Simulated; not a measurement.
A crystal relaxed with r2SCAN in a plane-wave code has space group Cm (No. 8) and a = 14.117 Å, b = 3.430 Å, c = 8.527 Å, β = 100.9°.

```tsv
atom	site	x	y	z
Xx	2a	0.1357	0.5000	0.4892
Lu	2a	0.3666	0.0000	0.5159
Lu	2a	0.0271	0.0000	0.8255
Lu	2a	0.1945	0.5000	0.1328
Lu	2a	0.3122	0.0000	0.8664
Lu	2a	0.4649	0.5000	0.1851
O	2a	0.1245	0.0000	0.2614
O	2a	0.3255	0.5000	0.0320
O	2a	0.2963	0.5000	0.3744
O	2a	0.4643	0.0000	0.3387
O	2a	0.0253	0.5000	0.6679
O	2a	0.4924	0.0000	0.9984
O	2a	0.1746	0.0000	0.9624
O	2a	0.2221	0.0000	0.6277
O	2a	0.3740	0.5000	0.7221
```

r2SCAN gives an indirect gap of 3.88 eV, from k = (0.240, -1/4, 0.010) to Y₂; the least direct gap is 4.00 eV at Y₂–Γ (0.25 of the way from Y₂). HSE06 gives an indirect gap of 5.07 eV, from L₂ to Y₂; the least direct gap is 5.25 eV at Γ. Meshes: r2SCAN 8×8×4, HSE06 4×4×2. r2SCAN's ε∞ is 4.1, 4.3 and 4.2 along x, y and z.

Problem. Which element is Xx?
A. Y
B. La
C. Sc

Solution. B. Xx is La: a 15-atom cell of LaLu5O9 built on the B-type structure (relaxed group Cm). La has 7 O at 2.30–2.63 Å; Lu has 7 O at 2.22–2.44 Å; Lu has 6 O at 2.17–2.37 Å; Lu has 6 O at 2.18–2.35 Å; Lu has 7 O at 2.19–2.58 Å; Lu has 6 O at 2.15–2.42 Å; O has 3 Lu at 2.22–2.35 Å and 2 La at 2.57 Å; O has 4 Lu at 2.15–2.21 Å (further sites aren't listed).

All values are calculated for a non-magnetic cell, which may be hypothetical.

Spin-orbit coupling is left out.

Where an edge lies off the special points, it is a point of the mesh or the k point where a search put PBE's edge or least direct gap, reused for the other functionals, whose own edges may lie a little apart.

Coordinates of k points refer to the reciprocal vectors of the primitive cell of the runs.

The meshes of the hybrids are coarse, so their gaps aren't converged to the digits shown.

For a response run the program warns that the ground state's bands aren't all converged, so ε∞ carries an extra error.

Cost: 7 timed runs behind this (inputs of 15 atoms) needed 14 s to 5.8 min of wall time each (median 94 s), on one NVIDIA H100 GPU, with 2 threads of AMD EPYC 7R13 (Zen 3). For example: PBE band structure, 14 s; r2SCAN single point, 17 s; r2SCAN relaxation, 73 s; PBE relaxation, 94 s; HSE06 single point, 2.4 min. Each time covers all that its run computed. The hosts were shared, and the program was a development build.
